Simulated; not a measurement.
The calculation used DFT PBE, scalar-relativistic, plane waves, PAW. Settings: cutoff 420 eV, Γ-centred meshes spaced at most about 0.3 Å⁻¹, and about 0.25 Å⁻¹ or finer for metals (2π included), Gaussian smearing. No spin polarisation.

Each guess is relaxed in cell and atoms at zero pressure, on a coarse mesh first where it starts far from rest and then on a converged one. The steps can't lower the symmetry of the start, but it can rise. Energies are static (0 K, no zero-point motion).

Two unrelaxed guesses for MgBe2SeO2:

A.

Space group I4/mmm (No. 139). a = 3.703 Å, b = 3.703 Å, c = 9.963 Å, α = 90.00°, β = 90.00°, γ = 90.00°
```
atom  site  symmetry       x       y       z
  Mg    2b     4/mmm  0.5000  0.5000  0.0000
  Be    4e       4mm  0.0000  0.0000  0.1465
  Se    2a     4/mmm  0.0000  0.0000  0.0000
   O    4d      -4m2  0.5000  0.0000  0.2500
```

B.

Space group P-6m2 (No. 187). a = 4.126 Å, b = 4.126 Å, c = 6.475 Å, α = 90.00°, β = 90.00°, γ = 120.00°
```csv
atom,site,symmetry,x,y,z
Mg,1b,-6m2,0.0000,0.0000,0.5000
Be,1c,-6m2,0.3333,0.6667,0.0000
Be,1f,-6m2,0.6667,0.3333,0.5000
Se,1a,-6m2,0.0000,0.0000,0.0000
O,2h,3m.,0.3333,0.6667,0.2672
```

Problem. Do they relax into the same structure? If not, which is lower?

Solution. No. A ends lower, by 1.48 eV/atom. A: I4/mmm at 11.4 Å³/atom → I4/mmm at 16.4 Å³/atom; B: P-6m2 at 15.9 Å³/atom → P-6m2 at 13.1 Å³/atom. Counting O or Se atoms around Be and Mg (for each partner element, those within 1.25 times its shortest distance or 1.15 times the sum of covalent radii, where it is the nearest in units of that sum or under 1.3; a plus sign parts groups by distance over the sum of covalent radii; the shortest distance is added where it exceeds 1.18 times the sum of covalent radii; a slash parts the counts of unlike sites), the end of A has Mg 4, Be 4 and the end of B has Mg 2+6, Be 5/6 from 2.6 Å. End of A. Conventional cell: a = 3.474 Å, c = 16.306 Å. Mg has 4 Se at 2.46 Å; Be is surrounded by 4 O at 1.74 Å; Se has 4 Mg at 2.46 Å; around O lie 4 Be at 1.74 Å. End of B. Conventional cell: a = 3.986 Å, c = 5.701 Å. Mg has 3 Be at 2.30 Å, 6 O at 2.58 Å and 2 Se at 2.85 Å; Be on its first site has 2 O at 1.68 Å and 3 Se at 2.30 Å; around Se lie 3 Be at 2.30 Å, 2 Mg at 2.85 Å and 6 O at 2.85 Å; around O lie 1 Be at 1.68 Å, 1 O at 2.33 Å, 3 Be at 2.58 Å, 3 Mg at 2.58 Å and 3 Se at 2.85 Å; 1 more site not described.

Ends held by symmetry can be saddle points. Neither end is the lowest form computed: that has space group I4/mmm (No. 139) and lies 82 meV/atom below the better end. No dispersion correction is applied, so the spacing and binding between layers, chains or molecules are poorly described (I4/mmm), and this can change margins and order among such cells. Some candidate types were left out of the draw beforehand, so a known form may be missing.
